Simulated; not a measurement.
# Relaxing Ca3V

Computed with an electronic-structure code, DFT PBE, scalar-relativistic, plane waves, PAW. Cutoff 420 eV, Γ-centred k mesh, Gaussian smearing, collinear spin, first started from parallel moments.

The start puts Ca3V on the BiF3 (D0_3) structure type (Fm-3m, No. 225), with V in place of Bi, Ca in place of F, at a guessed volume.

```
Ca V
1.0
     0.00000    3.81943    3.81943
     3.81943    0.00000    3.81943
     3.81943    3.81943    0.00000
Ca V
3 1
Direct
  0.50000 0.50000 0.50000
  0.25000 0.25000 0.25000
  0.75000 0.75000 0.75000
  0.00000 0.00000 0.00000
```

Cell and atoms relax at zero pressure; the relaxation can't lower the symmetry of the start. After a coarse first stage the cell is made exact in the group found at 0.06 Å.

Formation energies are uncorrected and refer to the elements' standard structures at the same level.

Q: Which crystal results?

A: It keeps Fm-3m (No. 225). The result has the BiF3 (D0_3) structure. Conventional cell: a = 8.084 Å. Around Ca on Wyckoff site b (1 atom of the primitive cell) lie 8 Ca at 3.50 Å and 6 V at 4.04 Å; Ca on Wyckoff site c (2 atoms of the primitive cell) is coordinated by 4 Ca at 3.50 Å, 4 V at 3.50 Å and 6 Ca at 4.04 Å; V is coordinated by 8 Ca at 3.50 Å and 6 Ca at 4.04 Å.

```cif
data_structure
_symmetry_space_group_name_H-M 'Fm-3m'
_symmetry_Int_Tables_number 225
_cell_length_a 8.0845
_cell_length_b 8.0845
_cell_length_c 8.0845
_cell_angle_alpha 90.000
_cell_angle_beta 90.000
_cell_angle_gamma 90.000
_cell_volume 528.39
loop_
_atom_site_label
_atom_site_type_symbol
_atom_site_symmetry_multiplicity
_atom_site_Wyckoff_symbol
_atom_site_fract_x
_atom_site_fract_y
_atom_site_fract_z
_atom_site_occupancy
Ca1 Ca 4 b 0.50000 0.00000 0.00000 1
Ca2 Ca 8 c 0.25000 0.75000 0.75000 1
V1 V 4 a 0.00000 0.00000 0.00000 1
```

Q: What are its volume, energy, gap and moment?

A: The volume per atom is 33.02 Å³ and the density is 2.15 g/cm³. The energy over the elements is 0.50 eV/atom, the gap on the 10×10×10 mesh is 0 eV (a metal) and the net moment per atom is 1.10 μB. The largest site moment is 3.35 μB.

The final run used a 10×10×10 mesh on its 4-atom cell and 0.10 eV smearing. For metals, differences of a few meV/atom aren't resolved. A structure relaxed within its symmetry needn't be a true minimum.

Cost: 3 runs of about 1.6 core-minutes in all, on Arm Neoverse V2 (shared hosts).